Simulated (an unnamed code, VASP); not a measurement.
## Two plane-wave programs on Ni

The input INCAR:

```
SYSTEM = Ni
ALGO = Normal
EDIFF = 1E-7
ENCUT = 520
GGA = PE
ISIF = 2
ISMEAR = 0
LASPH = .True.
LCHARG = .False.
LREAL = .False.
LWAVE = .False.
NBANDS = 11
NELM = 80
PREC = Accurate
SIGMA = 0.2
```

KPOINTS

```
k-points
0
Gamma
  15 15 15
  0 0 0
```

Contents of POSCAR:

```
Ni
1.0
    0.0000000000      1.7572466680      1.7572466680
    1.7572466680      0.0000000000      1.7572466680
    1.7572466680      1.7572466680      0.0000000000
Ni
1
Direct
    0.0000000000      0.0000000000      0.0000000000
```

Input for the unnamed code:

```yaml
crystal:
  lattice:
    - [0.0, 1.757246668, 1.757246668]
    - [1.757246668, 0.0, 1.757246668]
    - [1.757246668, 1.757246668, 0.0]
  atoms:
    - { symbol: Ni, position: [0.0, 0.0, 0.0] }
hamiltonian:
  xc: pbe
  pseudopotentials:
    kind: paw
    paw:
      Ni: "pseudopotentials/Ni.paw"
basis:
  ecutwfc: 420
  fft_grid_basis: typed
kpoints:
  mp_grid: { grid: [15, 15, 15], shift: [0, 0, 0] }
magnetization:
  spin_polarized: false
scf:
  occupations: { method: gaussian, width: 0.2 }
  lower_state_search: "off"
output:
  stress: true
```

Alike in both runs: task single point; functional PBE; k mesh 15 × 15 × 15; occupations gaussian, width 0.2 eV; no spin polarisation.

|  | VASP | unnamed code |
| --- | --- | --- |
| version | VASP 6.6.1 | unnamed code |
| potentials or method | VASP PAW PBE potentials, release 64 (Ni) | plane waves (420 eV) with PAW, scalar-relativistic |
| plane-wave cutoff (eV) | 520 | 420 |
| valence electrons in the cell | 10 | 18 |

```tsv
	VASP	unnamed code	unnamed code less VASP
pressure (GPa)	-0.2	-0.2	+0.01
```

The two sets of potentials don't hold the same shells in valence.

Caveats: the run has no spin polarisation. Spin polarisation is off, so any magnetic state and its effect on volume and gap are missing.

Time and hardware:

- unnamed code: 2.1 s of wall time on 1 thread of an Intel Xeon Platinum 8259CL (Skylake/Cascade Lake), started by `dft run input.yaml --threads 1 --pin off --max-ram 3584MiB --backend cpu --events-out ev --progress --plain --runs-dir out`.

Each time is that of a single run on a host shared with other jobs, which can slow it. A run may also have computed things that aren't shown. The unnamed code was a development build. These times show the scale of the cost.
